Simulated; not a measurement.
Theory: DFT PBE, scalar-relativistic, plane waves, PAW. Several structures of CaZr2N2 were relaxed, and the powder pattern of one of them was computed from 10° to 70° in 2θ (λ = 1.5406 Å; lines under 1 % are left out).

Cu Kα1 powder pattern (kinematic, no thermal factors).
```csv
2θ (°),relative intensity
16.90,75
21.32,1
27.11,6
32.30,85
32.51,98
34.18,2
36.51,100
36.86,19
39.69,45
43.42,13
47.74,11
47.89,4
48.73,2
50.88,16
52.31,10
52.87,19
53.36,1
55.02,57
55.92,6
62.96,15
63.33,25
65.58,4
66.39,14
67.40,10
67.52,12
67.61,9
68.09,17
68.17,4
```

**Question.** Which structure gives it?
A.

```cif
data_structure
_symmetry_space_group_name_H-M 'P-4m2'
_symmetry_Int_Tables_number 115
_cell_length_a 3.3983
_cell_length_b 3.3983
_cell_length_c 8.7328
_cell_angle_alpha 90.000
_cell_angle_beta 90.000
_cell_angle_gamma 90.000
_cell_volume 100.85
loop_
_atom_site_label
_atom_site_type_symbol
_atom_site_symmetry_multiplicity
_atom_site_Wyckoff_symbol
_atom_site_fract_x
_atom_site_fract_y
_atom_site_fract_z
_atom_site_occupancy
Ca1 Ca 1 d 0.00000 0.00000 0.50000 1
Zr1 Zr 2 f 0.50000 0.50000 0.81261 1
N1 N 2 g 0.00000 0.50000 0.31581 1
```

B.

```cif
data_structure
_symmetry_space_group_name_H-M 'Immm'
_symmetry_Int_Tables_number 71
_cell_length_a 3.4604
_cell_length_b 4.5384
_cell_length_c 10.4843
_cell_angle_alpha 90.000
_cell_angle_beta 90.000
_cell_angle_gamma 90.000
_cell_volume 164.65
loop_
_atom_site_label
_atom_site_type_symbol
_atom_site_symmetry_multiplicity
_atom_site_Wyckoff_symbol
_atom_site_fract_x
_atom_site_fract_y
_atom_site_fract_z
_atom_site_occupancy
Ca1 Ca 2 a 0.00000 0.00000 0.00000 1
Zr1 Zr 4 i 0.00000 0.00000 0.68912 1
N1 N 4 j 0.50000 0.00000 0.81882 1
```

C.

```cif
data_structure
_symmetry_space_group_name_H-M 'P6_3mc'
_symmetry_Int_Tables_number 186
_cell_length_a 3.3019
_cell_length_b 3.3019
_cell_length_c 16.8804
_cell_angle_alpha 90.000
_cell_angle_beta 90.000
_cell_angle_gamma 120.000
_cell_volume 159.39
loop_
_atom_site_label
_atom_site_type_symbol
_atom_site_symmetry_multiplicity
_atom_site_Wyckoff_symbol
_atom_site_fract_x
_atom_site_fract_y
_atom_site_fract_z
_atom_site_occupancy
Ca1 Ca 2 a 0.00000 0.00000 0.49654 1
Zr1 Zr 2 b 0.33333 0.66667 0.18451 1
Zr2 Zr 2 b 0.33333 0.66667 0.83489 1
N1 N 2 b 0.33333 0.66667 0.41034 1
N2 N 2 a 0.00000 0.00000 0.25805 1
```

**Answer.** B. Its strongest line, at 2θ = 36.51°, has d = λ/(2 sin θ) = 2.459 Å and is the (1 0 3) reflection of the conventional Immm cell with a = 3.460 Å, b = 4.538 Å, c = 10.484 Å. The others have their strongest lines at 33.4° (A); 35.2° (C).

The cells needn't be stable.
